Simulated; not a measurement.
This is a relaxation of cell and atoms with a PAW code on In4Sb3N, ordered on the zincblende lattice (R3m) with 8 atoms a cell; the level of theory is PBE. It starts from a guessed cell.

```yaml
crystal:
  lattice:
    - [2.1175226454, 1.2225522693, 13.8316]
    - [-2.1175226454, 1.2225522693, 13.8316]
    - [0.0, -2.4451045387, 13.8316]
  atoms:
    - { symbol: "N", position: [0.0, 0.0, 0.0] }
    - { symbol: Sb, position: [0.75, 0.75, 0.75] }
    - { symbol: Sb, position: [0.5, 0.5, 0.5] }
    - { symbol: Sb, position: [0.25, 0.25, 0.25] }
    - { symbol: In, position: [0.6875, 0.6875, 0.6875] }
    - { symbol: In, position: [0.4375, 0.4375, 0.4375] }
    - { symbol: In, position: [0.1875, 0.1875, 0.1875] }
    - { symbol: In, position: [0.9375, 0.9375, 0.9375] }
kpoints:
  mp_grid: { grid: [6, 6, 6] }
hamiltonian:
  xc: pbe
scf:
  occupations: { method: fermi_dirac, width: 0.02 }
relax:
  f_tol: 0.005
  cell: {}
```

The trajectory has 12 recorded frames, each with fractional positions and then forces in eV/Å along x, y and z. Some frames, the last among them, repeat a geometry solved again on a basis re-selected at its cell; pressure is positive in compression.

Step 1: energy 0.0 meV/atom from step 1, largest force component 3.811 eV/Å, pressure +12.92 GPa; a = 14.046 Å, b = 14.046 Å, c = 14.046 Å, α = 17.34°, β = 17.34°, γ = 17.34°
```
N  0.0000 0.0000 0.0000     0.000   0.000  -0.114
Sb 0.7500 0.7500 0.7500     0.000   0.000  -0.071
Sb 0.5000 0.5000 0.5000     0.000   0.000   0.001
Sb 0.2500 0.2500 0.2500     0.000   0.000   0.511
In 0.6875 0.6875 0.6875     0.000   0.000  -3.811
In 0.4375 0.4375 0.4375     0.000   0.000  -0.080
In 0.1875 0.1875 0.1875     0.000   0.000   0.015
In 0.9375 0.9375 0.9375     0.000   0.000   3.549
```

Step 2: energy -245.3 meV/atom from step 1, largest force component 2.289 eV/Å, pressure +5.45 GPa; a = 14.352 Å, b = 14.352 Å, c = 14.352 Å, α = 17.40°, β = 17.40°, γ = 17.40°
```
N  0.0000 0.0000 0.0000     0.000   0.000  -0.619
Sb 0.7491 0.7491 0.7491     0.000   0.000  -0.882
Sb 0.5000 0.5000 0.5000     0.000   0.000   0.020
Sb 0.2511 0.2511 0.2511     0.000   0.000   0.445
In 0.6828 0.6828 0.6828     0.000   0.000  -1.365
In 0.4373 0.4373 0.4373     0.000   0.000  -0.222
In 0.1877 0.1877 0.1877     0.000   0.000   0.333
In 0.9420 0.9420 0.9420     0.000   0.000   2.289
```

Step 3: energy -344.5 meV/atom from step 1, largest force component 0.820 eV/Å, pressure +2.91 GPa; a = 14.505 Å, b = 14.505 Å, c = 14.505 Å, α = 17.39°, β = 17.39°, γ = 17.39°
```
N  0.9982 0.9982 0.9982     0.000   0.000   0.071
Sb 0.7467 0.7467 0.7467     0.000   0.000  -0.565
Sb 0.4998 0.4998 0.4998     0.000   0.000  -0.001
Sb 0.2529 0.2529 0.2529     0.000   0.000   0.394
In 0.6801 0.6801 0.6801     0.000   0.000  -0.820
In 0.4366 0.4366 0.4366     0.000   0.000  -0.237
In 0.1889 0.1889 0.1889     0.000   0.000   0.343
In 0.9467 0.9467 0.9467     0.000   0.000   0.814
```

Step 4: energy -380.6 meV/atom from step 1, largest force component 0.683 eV/Å, pressure +1.52 GPa; a = 14.774 Å, b = 14.774 Å, c = 14.774 Å, α = 17.04°, β = 17.04°, γ = 17.04°
```
N  0.9992 0.9992 0.9992     0.000   0.000   0.635
Sb 0.7422 0.7422 0.7422     0.000   0.000   0.028
Sb 0.4987 0.4987 0.4987     0.000   0.000   0.169
Sb 0.2555 0.2555 0.2555     0.000   0.000   0.177
In 0.6764 0.6764 0.6764     0.000   0.000  -0.114
In 0.4350 0.4350 0.4350     0.000   0.000  -0.212
In 0.1916 0.1916 0.1916     0.000   0.000   0.000
In 0.9514 0.9514 0.9514     0.000   0.000  -0.683
```

Step 5: energy -385.8 meV/atom from step 1, largest force component 0.246 eV/Å, pressure +0.14 GPa; a = 14.928 Å, b = 14.928 Å, c = 14.928 Å, α = 16.96°, β = 16.96°, γ = 16.96°
```
N  0.9999 0.9999 0.9999     0.000   0.000  -0.246
Sb 0.7418 0.7418 0.7418     0.000   0.000   0.157
Sb 0.4987 0.4987 0.4987     0.000   0.000   0.126
Sb 0.2557 0.2557 0.2557     0.000   0.000   0.142
In 0.6765 0.6765 0.6765     0.000   0.000  -0.146
In 0.4346 0.4346 0.4346     0.000   0.000  -0.085
In 0.1921 0.1921 0.1921     0.000   0.000  -0.128
In 0.9507 0.9507 0.9507     0.000   0.000   0.180
```

Step 6: energy -386.4 meV/atom from step 1, largest force component 0.091 eV/Å, pressure -0.11 GPa; a = 14.850 Å, b = 14.850 Å, c = 14.850 Å, α = 17.19°, β = 17.19°, γ = 17.19°
```
N  0.9996 0.9996 0.9996     0.000   0.000  -0.091
Sb 0.7423 0.7423 0.7423     0.000   0.000  -0.036
Sb 0.4994 0.4994 0.4994     0.000   0.000  -0.059
Sb 0.2562 0.2562 0.2562     0.000   0.000  -0.012
In 0.6758 0.6758 0.6758     0.000   0.000   0.075
In 0.4343 0.4343 0.4343     0.000   0.000   0.042
In 0.1917 0.1917 0.1917     0.000   0.000   0.053
In 0.9505 0.9505 0.9505     0.000   0.000   0.030
```

Step 7: energy -386.9 meV/atom from step 1, largest force component 0.021 eV/Å, pressure 0.00 GPa; a = 14.909 Å, b = 14.909 Å, c = 14.909 Å, α = 17.05°, β = 17.05°, γ = 17.05°
```
N  0.9994 0.9994 0.9994     0.000   0.000  -0.015
Sb 0.7421 0.7421 0.7421     0.000   0.000   0.021
Sb 0.4992 0.4992 0.4992     0.000   0.000   0.001
Sb 0.2562 0.2562 0.2562     0.000   0.000  -0.005
In 0.6761 0.6761 0.6761     0.000   0.000  -0.017
In 0.4345 0.4345 0.4345     0.000   0.000   0.007
In 0.1920 0.1920 0.1920     0.000   0.000   0.002
In 0.9506 0.9506 0.9506     0.000   0.000   0.007
```

Step 8: energy -386.9 meV/atom from step 1, largest force component 0.008 eV/Å, pressure -0.01 GPa; a = 14.934 Å, b = 14.934 Å, c = 14.934 Å, α = 17.01°, β = 17.01°, γ = 17.01°
```
N  0.9993 0.9993 0.9993     0.000   0.000  -0.005
Sb 0.7422 0.7422 0.7422     0.000   0.000  -0.002
Sb 0.4992 0.4992 0.4992     0.000   0.000   0.003
Sb 0.2561 0.2561 0.2561     0.000   0.000  -0.002
In 0.6760 0.6760 0.6760     0.000   0.000  -0.003
In 0.4346 0.4346 0.4346     0.000   0.000   0.000
In 0.1920 0.1920 0.1920     0.000   0.000   0.001
In 0.9506 0.9506 0.9506     0.000   0.000   0.008
```

Step 9: energy -386.9 meV/atom from step 1, largest force component 0.001 eV/Å, pressure 0.00 GPa; a = 14.934 Å, b = 14.934 Å, c = 14.934 Å, α = 17.01°, β = 17.01°, γ = 17.01°
```
N  0.9993 0.9993 0.9993     0.000   0.000   0.001
Sb 0.7421 0.7421 0.7421     0.000   0.000   0.000
Sb 0.4992 0.4992 0.4992     0.000   0.000   0.000
Sb 0.2561 0.2561 0.2561     0.000   0.000   0.000
In 0.6760 0.6760 0.6760     0.000   0.000  -0.001
In 0.4346 0.4346 0.4346     0.000   0.000   0.000
In 0.1920 0.1920 0.1920     0.000   0.000   0.000
In 0.9506 0.9506 0.9506     0.000   0.000   0.001
```

Step 10: energy -389.8 meV/atom from step 1, largest force component 0.001 eV/Å, pressure +0.08 GPa; a = 14.934 Å, b = 14.934 Å, c = 14.934 Å, α = 17.01°, β = 17.01°, γ = 17.01°
```
N  0.9993 0.9993 0.9993     0.000   0.000  -0.001
Sb 0.7421 0.7421 0.7421     0.000   0.000   0.000
Sb 0.4992 0.4992 0.4992     0.000   0.000   0.000
Sb 0.2561 0.2561 0.2561     0.000   0.000   0.001
In 0.6760 0.6760 0.6760     0.000   0.000  -0.001
In 0.4346 0.4346 0.4346     0.000   0.000   0.000
In 0.1920 0.1920 0.1920     0.000   0.000   0.000
In 0.9506 0.9506 0.9506     0.000   0.000   0.000
```

Step 11: energy -389.8 meV/atom from step 1, largest force component 0.003 eV/Å, pressure +0.01 GPa; a = 14.945 Å, b = 14.945 Å, c = 14.945 Å, α = 17.00°, β = 17.00°, γ = 17.00°
```
N  0.9993 0.9993 0.9993     0.000   0.000   0.002
Sb 0.7422 0.7422 0.7422     0.000   0.000  -0.001
Sb 0.4992 0.4992 0.4992     0.000   0.000  -0.002
Sb 0.2561 0.2561 0.2561     0.000   0.000  -0.002
In 0.6760 0.6760 0.6760     0.000   0.000  -0.002
In 0.4346 0.4346 0.4346     0.000   0.000   0.000
In 0.1921 0.1921 0.1921     0.000   0.000   0.001
In 0.9506 0.9506 0.9506     0.000   0.000   0.003
```

Step 12: energy -389.8 meV/atom from step 1, largest force component 0.003 eV/Å, pressure +0.01 GPa; a = 14.945 Å, b = 14.945 Å, c = 14.945 Å, α = 17.00°, β = 17.00°, γ = 17.00°
```
N  0.9993 0.9993 0.9993     0.000   0.000   0.002
Sb 0.7422 0.7422 0.7422     0.000   0.000  -0.001
Sb 0.4992 0.4992 0.4992     0.000   0.000  -0.002
Sb 0.2561 0.2561 0.2561     0.000   0.000  -0.002
In 0.6760 0.6760 0.6760     0.000   0.000  -0.002
In 0.4346 0.4346 0.4346     0.000   0.000   0.000
In 0.1921 0.1921 0.1921     0.000   0.000   0.001
In 0.9506 0.9506 0.9506     0.000   0.000   0.003
```

The walk took 10 steps, besides SCFs solved again on a fresh basis, and changed the volume by +15.9 %. The last SCF, on a fresh basis, lies 390 meV an atom below the first. At the end: the symmetry is R3m (No. 160, trigonal); conventional cell a = 4.419 Å, c = 44.178 Å, 31.13 Å³ an atom. Around N lie 4 In at 2.15–2.59 Å; around Sb lie 4 In at 2.79–2.92 Å; around Sb lie 4 In at 2.80–2.85 Å; around Sb lie 4 In at 2.83 Å; around In lie 3 N at 2.59 Å and 1 Sb at 2.92 Å; around In lie 4 Sb at 2.79–2.85 Å; around In lie 4 Sb at 2.80–2.83 Å; around In lie 1 N at 2.15 Å and 3 Sb at 2.83 Å.

Command: `dft run input.yaml --threads 4 --pin off --max-ram 6451MiB --backend cpu --events-out ev --progress --plain --runs-dir out`. Wall time 2.1 min on 4 threads of Arm Neoverse V1, on a shared host, load about 0.4 per core; peak host memory 0.84 GiB.

No spin polarisation and no zero-point or thermal motion; the cell was built from a prototype and may be hypothetical.
